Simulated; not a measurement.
input.yaml

```yaml
crystal:
  lattice:
    - [3.787165242, 0.0, 0.0]
    - [-1.893582621, 3.2797813079, 0.0]
    - [0.0, 0.0, 12.0620946415]
  atoms:
    - { symbol: La, position: [1.0, 0.0, 0.0] }
    - { symbol: La, position: [1.0, 0.0, 0.5] }
    - { symbol: La, position: [0.3333333333, 0.6666666667, 0.75] }
    - { symbol: La, position: [0.6666666667, 0.3333333333, 0.25] }
hamiltonian:
  xc: r2scan
  pseudopotentials:
    kind: paw
    paw:
      La: "pseudopotentials/La.paw"
basis:
  ecutwfc: 250
  fft_grid_basis: typed
kpoints:
  mp_grid: { grid: [10, 10, 3], shift: [0, 0, 0] }
magnetization:
  spin_polarized: false
scf:
  occupations: { method: fermi_dirac, width: 0.1 }
  lower_state_search: "off"
output:
  stress: true
  write_density: true
  write_potential: true
  elf: true
  volumetric_format: npy
```

Output

```
Warning: basis.ecutwfc = 250 eV is below the records' recommended 500 eV, and the density's cutoff is lower with it unless basis.ecutrho_ratio is high enough to keep the records' density cutoff: compare with a run at a higher cutoff
Engine: dft, x86_64-unknown-linux-gnu
Pseudopotentials: kind: paw
Pseudopotential: La, paw, valence charge 11, recommended cutoff 500 eV (meta_gga) 
Functional definition: r2SCAN
  parameter k0 = 0.174
  parameter k1 = 0.065
  parameter a1 = 4.9479
  exchange = r2scan_x(k0 = k0, k1 = k1, a1 = a1)
  correlation = r2scan_c
Crystal: 4 atoms, lattice volume = 149.824 Å³
Basis set: ecut = 250 eV, 1351 PW (Γ), exchange–correlation on 80×80×256 points (64 copies of the dense FFT grid, shifted against one another)
Bands: 27, of which v1, the nominal top of the filled ones, is band 22 counted from 1 (21 counted from 0)
Symmetry: 24 space group operations
Space group: P63/mmc (ITA 194), of the structure as read, at distance tolerance 5.3e-5 Å
k-points: 28 of 300
Non-local potential: La, projectors of the file, l = 0: 3, l = 1: 2, l = 2: 2, l = 3: 3
PAW form: soft (Blöchl's): semilocal exchange-correlation on the pseudo side does not see the compensation charge
PAW frozen core: La, regenerated for the run's functional (the file was generated under x = pbe(κ = 0.804, μ = 0.2195149727645171), c = pbe(β = 0.06672455060314922))
PAW one-centre angular grid: La, 974 points (default); XC on 160 Gauss nodes
Initial density: superposition of atomic densities (neutral atoms: chi_scale 0, normalization atom), corrected by the library's trained network
Initial wavefunctions: pseudopotential atomic-orbital guess
Functional: x = r2scan, c = r2scan; τ floored in thin density (d = 2e-4 eV/Å³)
SCF iter   1: F=-25057.582984 eV  HF=-25057.433635 eV  |F-HF|=1.49e-1  |Δ(HF+E_count)|=         —  Δρ=1.09e-2  dr2=1.55e-1  dr2_τ=1.73e-2  ethr=1.77e-3  ⟨swp⟩=6.7  Hψ=3962  notcnv=0
SCF iter   2: F=-25057.648578 eV  HF=-25057.659727 eV  |F-HF|=1.11e-2  |Δ(HF+E_count)|=   2.26e-1  Δρ=5.56e-3  dr2=3.80e-2  dr2_τ=1.69e-3  ethr=3.52e-4  ⟨swp⟩=2.7  Hψ=1756  notcnv=0
SCF iter   3: F=-25057.661876 eV  HF=-25057.660799 eV  |F-HF|=1.08e-3  |Δ(HF+E_count)|=   1.07e-3  Δρ=8.39e-4  dr2=1.13e-3  dr2_τ=4.44e-5  ethr=8.65e-5  ⟨swp⟩=2.3  Hψ=1550  notcnv=0  defer=1
SCF iter   4: F=-25057.662154 eV  HF=-25057.662067 eV  |F-HF|=8.77e-5  |Δ(HF+E_count)|=   1.27e-3  Δρ=2.97e-4  dr2=1.48e-4  dr2_τ=1.55e-6  ethr=2.58e-6  ⟨swp⟩=2.0  Hψ=1549  notcnv=0
SCF iter   5: F=-25057.662183 eV  HF=-25057.662176 eV  |F-HF|=7.06e-6  |Δ(HF+E_count)|=   1.10e-4  Δρ=7.92e-5  dr2=1.27e-5  dr2_τ=2.24e-7  ethr=3.35e-7  ⟨swp⟩=2.8  Hψ=1586  notcnv=0
SCF iter   6: F=-25057.662186 eV  HF=-25057.662186 eV  |F-HF|=6.80e-7  |Δ(HF+E_count)|=   1.01e-5  Δρ=2.34e-5  dr2=1.99e-6  dr2_τ=7.62e-8  ethr=2.88e-8  ⟨swp⟩=2.8  Hψ=1548  notcnv=0
SCF iter   7: F=-25057.662187 eV  HF=-25057.662187 eV  |F-HF|=2.25e-8  |Δ(HF+E_count)|=   3.92e-7  Δρ=8.11e-6  dr2=1.93e-7  dr2_τ=5.97e-9  ethr=4.52e-9  ⟨swp⟩=2.1  Hψ=1019  notcnv=0
SCF iter   8: F=-25057.662187 eV  HF=-25057.662187 eV  |F-HF|=9.39e-10  |Δ(HF+E_count)|=   6.99e-8  Δρ=2.72e-6  dr2=1.91e-8  dr2_τ=9.53e-11  ethr=2.27e-10  ⟨swp⟩=10.9  Hψ=6070  notcnv=0
SCF 1 converged in 8 iterations: F = -25057.662187 eV  dr2 = 1.91e-8
SCF converged after 8 iterations
Free energy (F): -25057.662187 eV
Harris-Foulkes:  -25057.662187 eV  (|F-HF|=9.39e-10)
Internal energy: -25057.469993 eV  (E = F + TS)
E sigma→0 (E₀):  -25057.566090 eV
Entropy (-TS):   -0.192193 eV (-48.048 meV/atom)
Fermi energy:    11.036894 eV
--- Per-component energies (eV) ---
  E_band       = -209.871874
  E_kinetic    = 769.086497
  E_local      = -1335.067077  (includes V_loc(G=0)·N_el)
  E_nonlocal   = 369.493948
  E_hartree    = 419.927558
  E_xc         = -526.588640
  E_vxc        = -639.764056  (∫ρ·V_xc dr)
  E_paw        = -21746.778642  (= ΣΔE_a)
  E_vpaw       = -246.773732  (= ΣTr[D̂ρ^β])
  E_aug_tail   = -0.000004  (compensation charges beyond the density's cutoff)
  E_vtau       = 33.298945  (kinetic-family band-sum trace: ∫τ·v_τ [+ j·A + Jᵃ·Aᵃ] dr)
  E_ewald      = -3007.817683
  E_core_change = 0.274050  (= ΣΔE_core)
  E_smearing   = -0.192193  (= −TS)
  E_closure    = 0.000000  (closes the sum)
  Σ components = -25057.662187   (vs F -25057.662187, Δ=0.00e0)
--- Stress (GPa, compression-positive) ---
       -0.063918       0.000000       0.000000
        0.000000      -0.063918       0.000000
        0.000000       0.000000      -0.013346
  P = ⅓ Tr σ = -0.0471 GPa (-0.471 kbar)
--- Band table (eV; the first three rows and the last of 28) ---
  k-point 0: bands = ["-23.0458", "-22.9399", "-22.9241", "-22.8204", "-7.0216", "-6.3233", "-6.3089", "-5.7775", "-5.7775", "-5.6827", "-5.6827", "-5.6617", "-5.6617", "-5.5724", "-5.5724", "-5.5290", "7.7239", "9.1205", "9.1265", "9.2059", "11.5845", "11.7612", "12.3641", "12.3641", "12.4442", "12.4442", "12.6047"]
  k-point 1: bands = ["-23.0306", "-22.9898", "-22.8734", "-22.8302", "-6.9182", "-6.6708", "-5.9384", "-5.7577", "-5.7577", "-5.7230", "-5.7230", "-5.6425", "-5.6209", "-5.6209", "-5.5849", "-5.5849", "7.9474", "8.5215", "9.2567", "9.3259", "11.7972", "12.1541", "12.2287", "12.4139", "12.4139", "12.4720", "12.4720"]
  k-point 2: bands = ["-23.0284", "-22.9286", "-22.9113", "-22.8091", "-6.9723", "-6.3434", "-6.3277", "-5.8724", "-5.8041", "-5.7501", "-5.7356", "-5.7055", "-5.6850", "-5.6749", "-5.5828", "-5.5468", "7.9938", "9.3627", "9.3654", "9.4534", "11.2553", "11.5528", "11.8228", "11.8844", "12.1284", "12.5214", "12.5676"]
  k-point 27: bands = ["-22.8080", "-22.8013", "-22.7811", "-22.7764", "-6.7032", "-6.6728", "-6.6631", "-6.5486", "-6.4201", "-6.3969", "-6.2622", "-6.2121", "-6.0280", "-5.9058", "-5.8611", "-5.8179", "9.9075", "9.9144", "10.4491", "10.7014", "10.8005", "10.9478", "11.0124", "11.0308", "11.8579", "11.9509", "12.0861"]
```

Command:

```sh
dft run input.yaml --threads 2 --pin off --max-ram 5120MiB --backend cpu --events-out ev --progress --plain --runs-dir out
```

On 2 threads of Intel(R) Xeon(R) Platinum 8488C (Sapphire Rapids) (shared host) this took about 3.3 s of wall time and 6.2 s of CPU time, with 0.53 GiB at the peak.
